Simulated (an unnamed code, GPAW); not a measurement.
**A Sn chain with a Cu atom bridging one bond: relaxation, then transmission at several levels**

Wanted: T(E) of a Sn chain with a Cu atom bridging one bond at a relaxed geometry in two programs, beside the unrelaxed structure.

Main program and level: GPAW 26.7.0 and the unnamed code; unnamed-code plane waves; relaxation of the junction with the lead ends held; PAW set soft_1, in the first sound run; inputs show where later runs differ.

## (1) Starting point

The cell holds 13 atoms: 12 Sn and 1 Cu. Cell: a = 9.000 Å, b = 9.000 Å, c = 33.200 Å, α = 90.0°, β = 90.0°, γ = 90.0°. Regions: left lead, 6 atoms (6 Sn); channel, 1 atom (1 Cu); right lead, 6 atoms (6 Sn). Vacuum lies along a and b. The structure is stacked along c, and the current runs across the ab planes.

## (2) Relaxation

Transmission follows bond lengths closely, so the atoms between the held lead ends are relaxed first, from a slightly shaken start that lets symmetry break.

The input, input.yaml:

```yaml
crystal:
  lattice:
    - [9.0, 0.0, 0.0]
    - [0.0, 9.0, 0.0]
    - [0.0, 0.0, 33.2]
  atoms:
    - { symbol: Sn, position: [0.5, 0.5, 0.0414156627] }
    - { symbol: Sn, position: [0.5, 0.5, 0.124246988] }
    - { symbol: Sn, position: [0.5, 0.5, 0.2070783133] }
    - { symbol: Sn, position: [0.5, 0.5, 0.2899096386] }
    - { symbol: Sn, position: [0.5060891885, 0.4897388936, 0.3736066843] }
    - { symbol: Sn, position: [0.5002321241, 0.5043941667, 0.4559207493] }
    - { symbol: Cu, position: [0.7330612241, 0.5001058125, 0.4995335276] }
    - { symbol: Sn, position: [0.5019349497, 0.5014403562, 0.5441052656] }
    - { symbol: Sn, position: [0.4991756539, 0.5023981356, 0.6278954663] }
    - { symbol: Sn, position: [0.5, 0.5, 0.7100903614] }
    - { symbol: Sn, position: [0.5, 0.5, 0.7929216867] }
    - { symbol: Sn, position: [0.5, 0.5, 0.875753012] }
    - { symbol: Sn, position: [0.5, 0.5, 0.9585843373] }
kpoints:
  mp_grid: { grid: [1, 1, 3] }
hamiltonian:
  xc: pbe
  pseudopotentials: { kind: paw, paw: { folder: soft_1 } }
scf:
  occupations: { method: fermi_dirac, width: 0.1 }
relax:
  f_tol: 0.03
  max_steps: 80
  constraints: [{ sites: [0, 1, 2, 3, 9, 10, 11, 12] }]
```

Started as:

```console
$ dft run input.yaml --threads 4 --pin off --max-ram 8192MiB --backend cpu --events-out ev --progress --plain --runs-dir out
```

Numbers of over 12 decimals in the logs are rounded to 6 here.

What it wrote:

```text
Engine: dft, x86_64-unknown-linux-gnu
Pseudopotentials: kind: paw
Pseudopotential: Sn, paw, valence charge 14, recommended cutoff 420 eV (normal), soft_1/Sn.paw
Pseudopotential: Cu, paw, valence charge 19, recommended cutoff 420 eV (normal), soft_1/Cu.paw
Functional definition: PBE
  parameter kappa = 0.804
  parameter beta = 0.066725
  exchange = pbe_x(kappa = kappa, mu = beta*pi^2/3)
  correlation = pbe_c(beta = beta)
Crystal: 13 atoms, lattice volume = 2689.200 Å³
Basis set: ecut = 420 eV, 52467 PW (Γ), exchange–correlation on 128×128×450 points (8 copies of the dense FFT grid, shifted against one another)
Bands: 113, of which v1, the nominal top of the filled ones, is band 94 counted from 1 (93 counted from 0)
Symmetry: 1 space group operations
Space group: P1 (ITA 1), of the structure as read, at distance tolerance 1.4e-4 Å
k-points: 2 of 3 (time reversal used)
Non-local potential: Sn, projectors of the file, l = 0: 2, l = 1: 2, l = 2: 2, l = 3: 1
Non-local potential: Cu, projectors of the file, l = 0: 3, l = 1: 2, l = 2: 3, l = 3: 1
PAW form: soft (Blöchl's): semilocal exchange-correlation on the pseudo side does not see the compensation charge
PAW one-centre angular grid: Sn, 590 points (default); XC on 64 Gauss nodes
PAW one-centre angular grid: Cu, 590 points (default); XC on 64 Gauss nodes
Initial density: superposition of atomic densities (neutral atoms: chi_scale 0, normalization atom)
Initial wavefunctions: pseudopotential atomic-orbital guess
Functional: x = pbe(κ = 0.804, μ = 0.219515), c = pbe(β = 0.066725)
SCF iter   1: F=—  HF=-78901.199692 eV  |F-HF|=—  |Δ(HF+E_count)|=         —  Δρ=2.09e-2  dr2=1.36e1  ethr=3.10e-3  ⟨swp⟩=6.0  Hψ=832  notcnv=0
preconditioner: auto → LDOS  [metal: Δε(μ)=0.144 eV  Ē_g=5.120 eV  σ=0.100 eV  W_gap=0.32  n_scr=262 (ndim 8)  ℏωp=5.5 eV  f_vac=0.693  D(μ)=13.19/eV (n_scr^D=36)  β→1.0]
SCF iter   2: F=—  HF=-78899.671745 eV  |F-HF|=—  |Δ(HF+E_count)|=    1.53e0  Δρ=5.78e-3  dr2=2.98e0  ethr=3.10e-3  ⟨swp⟩=3.5  Hψ=521  notcnv=0
SCF iter   3: F=—  HF=-78899.803394 eV  |F-HF|=—  |Δ(HF+E_count)|=   1.32e-1  Δρ=6.00e-3  dr2=8.45e-1  ethr=1.59e-3  ⟨swp⟩=3.5  Hψ=512  notcnv=0
SCF iter   4: F=—  HF=-78899.767954 eV  |F-HF|=—  |Δ(HF+E_count)|=   3.54e-2  Δρ=9.49e-4  dr2=5.44e-2  ethr=4.52e-4  ⟨swp⟩=2.0  Hψ=450  notcnv=0
SCF iter   5: F=—  HF=-78899.784076 eV  |F-HF|=—  |Δ(HF+E_count)|=   1.61e-2  Δρ=1.42e-3  dr2=4.24e-2  ethr=2.91e-5  ⟨swp⟩=2.0  Hψ=475  notcnv=0
SCF iter   6: F=—  HF=-78899.781714 eV  |F-HF|=—  |Δ(HF+E_count)|=   2.36e-3  Δρ=3.90e-4  dr2=4.52e-3  ethr=2.27e-5  ⟨swp⟩=2.0  Hψ=241  notcnv=0
SCF iter   7: F=—  HF=-78899.782992 eV  |F-HF|=—  |Δ(HF+E_count)|=   1.28e-3  Δρ=1.09e-4  dr2=3.04e-4  ethr=2.42e-6  ⟨swp⟩=2.0  Hψ=282  notcnv=0
SCF iter   8: F=-78899.783017 eV  HF=-78899.783010 eV  |F-HF|=6.72e-6  |Δ(HF+E_count)|=   1.80e-5  Δρ=1.76e-5  dr2=1.37e-5  ethr=1.20e-8  ⟨swp⟩=4.5  Hψ=942  notcnv=0
SCF 1 converged in 8 iterations: F = -78899.783017 eV  dr2 = 1.37e-5
  greatest PAW one-centre occupation: 1.000 electrons in one spin orbital (limit 2), on the Cu atom at site 6 (counted from 0), in its partial waves of l = 0
relax step   1: F+E_penalty+E_count = -78899.78301664 eV  Δ(F+E_penalty+E_count) = +0.000e0 eV  max|allowed force component| = 5.171e-1 eV/Å  Δτ_max = 0.0000 Å  (8 SCF iters, dr2 threshold 2.25e-5 eV, accepted)
Initial density: handed on by an earlier stage of this run
Initial wavefunctions: those handed on with the density
iter 1 solved again at ethr=1.10e-4 eV; its pass at ethr=3.10e-3 eV (dr2=2.06e-1 eV) is discarded
SCF iter   1: F=—  HF=-78899.841665 eV  |F-HF|=—  |Δ(HF+E_count)|=         —  Δρ=1.25e-3  dr2=1.68e-1  ethr=1.10e-4  ⟨swp⟩=1.0  Hψ=703  notcnv=0
preconditioner: auto → LDOS  [metal: Δε(μ)=0.120 eV  Ē_g=5.176 eV  σ=0.100 eV  W_gap=0.27  n_scr=262 (ndim 8)  ℏωp=5.5 eV  f_vac=0.709  D(μ)=13.67/eV (n_scr^D=38)  β→1.0]
SCF iter   2: F=—  HF=-78899.824288 eV  |F-HF|=—  |Δ(HF+E_count)|=   1.74e-2  Δρ=8.66e-4  dr2=1.91e-2  ethr=9.01e-5  ⟨swp⟩=2.0  Hψ=306  notcnv=0
SCF iter   3: F=—  HF=-78899.828513 eV  |F-HF|=—  |Δ(HF+E_count)|=   4.23e-3  Δρ=8.91e-4  dr2=1.35e-2  ethr=1.02e-5  ⟨swp⟩=2.0  Hψ=486  notcnv=0
SCF iter   4: F=—  HF=-78899.825799 eV  |F-HF|=—  |Δ(HF+E_count)|=   2.71e-3  Δρ=1.34e-4  dr2=9.78e-4  ethr=7.22e-6  ⟨swp⟩=2.0  Hψ=393  notcnv=0
SCF iter   5: F=—  HF=-78899.825648 eV  |F-HF|=—  |Δ(HF+E_count)|=   1.51e-4  Δρ=3.40e-5  dr2=6.40e-5  ethr=5.23e-7  ⟨swp⟩=3.0  Hψ=485  notcnv=0
SCF iter   6: F=—  HF=-78899.825671 eV  |F-HF|=—  |Δ(HF+E_count)|=   2.33e-5  Δρ=1.96e-5  dr2=1.81e-5  ethr=8.94e-9  ⟨swp⟩=5.0  Hψ=736  notcnv=0
SCF iter   7: F=-78899.825671 eV  HF=-78899.825670 eV  |F-HF|=2.74e-7  |Δ(HF+E_count)|=   1.09e-6  Δρ=3.95e-6  dr2=9.92e-7  ethr=8.94e-9  ⟨swp⟩=5.0  Hψ=709  notcnv=0
SCF 2 converged in 7 iterations: F = -78899.825671 eV  dr2 = 9.92e-7
relax step   2: F+E_penalty+E_count = -78899.82567050 eV  Δ(F+E_penalty+E_count) = -4.265e-2 eV  max|allowed force component| = 1.835e-1 eV/Å  Δτ_max = 0.1120 Å  (7 SCF iters, dr2 threshold 1.67e-5 eV, accepted)
SCF iter   1: F=—  HF=-78899.884579 eV  |F-HF|=—  |Δ(HF+E_count)|=         —  Δρ=1.51e-3  dr2=1.25e-1  ethr=1.90e-3  ⟨swp⟩=4.0  Hψ=458  notcnv=0
preconditioner: auto → LDOS  [metal: Δε(μ)=0.107 eV  Ē_g=5.158 eV  σ=0.100 eV  W_gap=0.26  n_scr=262 (ndim 8)  ℏωp=5.5 eV  f_vac=0.708  D(μ)=13.91/eV (n_scr^D=38)  β→1.0]
SCF iter   2: F=—  HF=-78899.876972 eV  |F-HF|=—  |Δ(HF+E_count)|=   7.61e-3  Δρ=1.33e-3  dr2=4.03e-2  ethr=6.70e-5  ⟨swp⟩=2.0  Hψ=484  notcnv=0
SCF iter   3: F=—  HF=-78899.880083 eV  |F-HF|=—  |Δ(HF+E_count)|=   3.11e-3  Δρ=8.30e-4  dr2=1.26e-2  ethr=2.15e-5  ⟨swp⟩=2.0  Hψ=452  notcnv=0
SCF iter   4: F=—  HF=-78899.877486 eV  |F-HF|=—  |Δ(HF+E_count)|=   2.60e-3  Δρ=7.90e-5  dr2=8.93e-4  ethr=6.73e-6  ⟨swp⟩=2.0  Hψ=427  notcnv=0
SCF iter   5: F=—  HF=-78899.877948 eV  |F-HF|=—  |Δ(HF+E_count)|=   4.62e-4  Δρ=3.58e-5  dr2=1.24e-4  ethr=4.77e-7  ⟨swp⟩=2.0  Hψ=253  notcnv=0
SCF iter   6: F=—  HF=-78899.877976 eV  |F-HF|=—  |Δ(HF+E_count)|=   2.72e-5  Δρ=1.39e-5  dr2=5.81e-6  ethr=6.61e-8  ⟨swp⟩=2.0  Hψ=373  notcnv=0
SCF iter   7: F=-78899.877978 eV  HF=-78899.877977 eV  |F-HF|=5.73e-7  |Δ(HF+E_count)|=   1.45e-6  Δρ=4.03e-6  dr2=6.65e-7  ethr=1.13e-9  ⟨swp⟩=5.0  Hψ=727  notcnv=0
SCF 3 converged in 7 iterations: F = -78899.877978 eV  dr2 = 6.65e-7
relax step   3: F+E_penalty+E_count = -78899.87797766 eV  Δ(F+E_penalty+E_count) = -5.231e-2 eV  max|allowed force component| = 1.583e-1 eV/Å  Δτ_max = 0.1951 Å  (7 SCF iters, dr2 threshold 2.10e-6 eV, accepted)
[...]
relax step   4: F+E_penalty+E_count = -78899.95022410 eV  Δ(F+E_penalty+E_count) = -7.225e-2 eV  max|allowed force component| = 2.144e-1 eV/Å  Δτ_max = 0.2000 Å  (7 SCF iters, dr2 threshold 3.15e-6 eV, accepted)
[...]
relax step   5: F+E_penalty+E_count = -78900.01770019 eV  Δ(F+E_penalty+E_count) = -6.748e-2 eV  max|allowed force component| = 1.594e-1 eV/Å  Δτ_max = 0.1953 Å  (6 SCF iters, dr2 threshold 3.42e-5 eV, accepted)
[...]
relax step   6: F+E_penalty+E_count = -78900.04780369 eV  Δ(F+E_penalty+E_count) = -3.010e-2 eV  max|allowed force component| = 5.776e-2 eV/Å  Δτ_max = 0.1916 Å  (6 SCF iters, dr2 threshold 1.41e-5 eV, accepted)
[...]
relax step   7: F+E_penalty+E_count = -78900.05354109 eV  Δ(F+E_penalty+E_count) = -5.737e-3 eV  max|allowed force component| = 1.060e-2 eV/Å  Δτ_max = 0.1637 Å  (8 SCF iters, accepted)
SCF iter   1: F=—  HF=-78900.057595 eV  |F-HF|=—  |Δ(HF+E_count)|=         —  Δρ=8.83e-4  dr2=1.86e-2  ethr=1.11e-4  ⟨swp⟩=4.0  Hψ=544  notcnv=0
preconditioner: auto → LDOS  [metal: Δε(μ)=0.089 eV  Ē_g=5.116 eV  σ=0.100 eV  W_gap=0.21  n_scr=262 (ndim 8)  ℏωp=5.5 eV  f_vac=0.705  D(μ)=14.14/eV (n_scr^D=38)  β→1.0]
SCF iter   2: F=—  HF=-78900.056474 eV  |F-HF|=—  |Δ(HF+E_count)|=   1.12e-3  Δρ=7.35e-4  dr2=1.32e-2  ethr=9.95e-6  ⟨swp⟩=2.0  Hψ=457  notcnv=0
SCF iter   3: F=—  HF=-78900.055142 eV  |F-HF|=—  |Δ(HF+E_count)|=   1.33e-3  Δρ=4.26e-4  dr2=3.20e-3  ethr=7.05e-6  ⟨swp⟩=2.0  Hψ=414  notcnv=0
SCF iter   4: F=—  HF=-78900.054516 eV  |F-HF|=—  |Δ(HF+E_count)|=   6.26e-4  Δρ=5.73e-5  dr2=2.41e-4  ethr=1.71e-6  ⟨swp⟩=2.0  Hψ=395  notcnv=0
SCF iter   5: F=—  HF=-78900.054542 eV  |F-HF|=—  |Δ(HF+E_count)|=   2.61e-5  Δρ=2.57e-5  dr2=3.64e-5  ethr=1.29e-7  ⟨swp⟩=2.0  Hψ=228  notcnv=0
SCF iter   6: F=—  HF=-78900.054642 eV  |F-HF|=—  |Δ(HF+E_count)|=   1.00e-4  Δρ=1.10e-5  dr2=3.38e-6  ethr=1.94e-8  ⟨swp⟩=2.0  Hψ=316  notcnv=0
SCF iter   7: F=—  HF=-78900.054643 eV  |F-HF|=—  |Δ(HF+E_count)|=   3.42e-7  Δρ=2.45e-6  dr2=4.44e-7  ethr=1.81e-9  ⟨swp⟩=2.0  Hψ=391  notcnv=0
SCF iter   8: F=-78900.054643 eV  HF=-78900.054643 eV  |F-HF|=2.53e-8  |Δ(HF+E_count)|=   2.79e-7  Δρ=1.20e-6  dr2=3.84e-8  ethr=5.35e-11  ⟨swp⟩=5.5  Hψ=749  notcnv=0
SCF 8 converged in 8 iterations: F = -78900.054643 eV  dr2 = 3.84e-8
relax step   8: F+E_penalty+E_count = -78900.05464305 eV  Δ(F+E_penalty+E_count) = -1.102e-3 eV  max|allowed force component| = 1.898e-2 eV/Å  Δτ_max = 0.1104 Å  (8 SCF iters, accepted)
SCF converged after 8 iterations
Free energy (F): -78900.054643 eV
Harris-Foulkes:  -78900.054643 eV  (|F-HF|=2.53e-8)
Internal energy: -78899.580394 eV  (E = F + TS)
E sigma→0 (E₀):  -78899.817518 eV
Entropy (-TS):   -0.474250 eV (-36.481 meV/atom)
Fermi energy:    -2.444968 eV
--- Per-component energies (eV) ---
  E_band       = -3860.280992
  E_kinetic    = 2249.816594
  E_local      = -47561.007899  (includes V_loc(G=0)·N_el)
  E_nonlocal   = 2641.100383
  E_hartree    = 22228.418230
  E_xc         = -1554.035685
  E_vxc        = -1015.465424  (∫ρ·V_xc dr)
  E_paw        = -54249.522503  (= ΣΔE_a)
  E_vpaw       = -4631.584856  (= ΣTr[D̂ρ^β])
  E_aug_tail   = 0.004545  (compensation charges beyond the density's cutoff)
  E_ewald      = -2654.354059
  E_smearing   = -0.474250  (= −TS)
  E_closure    = -0.000000  (closes the sum)
  Σ components = -78900.054643   (vs F -78900.054643, Δ=0.00e0)
--- Forces (eV/Å), atoms counted from 1 ---
  atom   1  Sn     0.00704710     0.00015406    -0.05806818
  atom   2  Sn     0.01585448    -0.00355432    -0.00505324
  atom   3  Sn    -0.00050836    -0.00006887     0.13432706
  atom   4  Sn    -0.01651529     0.00345951     0.50724594
  atom   5  Sn    -0.00443917     0.00043535    -0.01898455
  atom   6  Sn    -0.00171775     0.00016829     0.01838174
  atom   7  Cu    -0.00168319    -0.00237674    -0.00162855
  atom   8  Sn     0.00160313     0.00213483    -0.00565555
  atom   9  Sn    -0.00230898     0.00182502     0.00530648
  atom  10  Sn    -0.01263293    -0.00079094    -0.51484887
  atom  11  Sn    -0.00403837     0.00036473    -0.12609136
  atom  12  Sn     0.01099234     0.00000769     0.01917164
  atom  13  Sn     0.00825071    -0.00176154     0.04589740
  max |Σ_I F_I| component: 9.63e-5 eV/Å
--- Relaxed structure (8 steps of the walk, 8 accepted, 0 SCFs on fresh bases) ---
  F+E_penalty+E_count = -78900.05464305 eV   max|allowed force component| = 1.898e-2 eV/Å
  atoms:
    - { symbol: Sn, position: [0.5, 0.5, 0.0414156627] }
    - { symbol: Sn, position: [0.5, 0.5, 0.124247] }
    - { symbol: Sn, position: [0.5, 0.5, 0.2070783133] }
    - { symbol: Sn, position: [0.5, 0.5, 0.2899096386] }
    - { symbol: Sn, position: [0.585707, 0.487378, 0.372813] }
    - { symbol: Sn, position: [0.454639, 0.514959, 0.453796] }
    - { symbol: Cu, position: [0.679761, 0.479558, 0.499289] }
    - { symbol: Sn, position: [0.451202, 0.493156, 0.544298] }
    - { symbol: Sn, position: [0.577783, 0.492963, 0.626658] }
    - { symbol: Sn, position: [0.5, 0.5, 0.7100903614] }
    - { symbol: Sn, position: [0.5, 0.5, 0.7929216867] }
    - { symbol: Sn, position: [0.5, 0.5, 0.875753012] }
    - { symbol: Sn, position: [0.5, 0.5, 0.958584] }
```

Wall time 99 s (4 threads of Intel Xeon Platinum 8488C (Sapphire Rapids), shared host); peak memory 2.9 GiB.

The steps of the relaxation:

```csv
step,energy less that of the first step (eV),largest force component (eV/Å)
1,0.0000,0.5171
2,-0.0427,0.1835
3,-0.0950,0.1583
4,-0.1672,0.2144
5,-0.2347,0.1594
6,-0.2648,0.0578
7,-0.2705,0.0106
8,-0.2716,0.0190
```

The atoms that moved most (Å):

```
atom      dx      dy      dz  length
 Sn5   0.717  -0.021  -0.026   0.717
 Sn9   0.707  -0.085  -0.041   0.714
 Cu7  -0.480  -0.185  -0.008   0.514
 Sn8  -0.457  -0.075   0.006   0.463
 Sn6  -0.410   0.095  -0.071   0.427
```

This step gave:

```yaml
free_energy: -78900.0546 eV
smearing_term_ts: 0.4742 eV
symmetry_operations: 1
```

The relaxation lowered the energy of the cell by 0.272 eV.

(Continued in part 2 of 4.)

[Logs are printed without paths, hosts, clocks, repeated set-up lines and the standing remarks that a program may print on its own settings, such as how far it seeks lower states.]

[Hosts, paths, dates, database ids (printed as entryN), source tags and the programs' standing remarks are cut or masked in the printed files.]
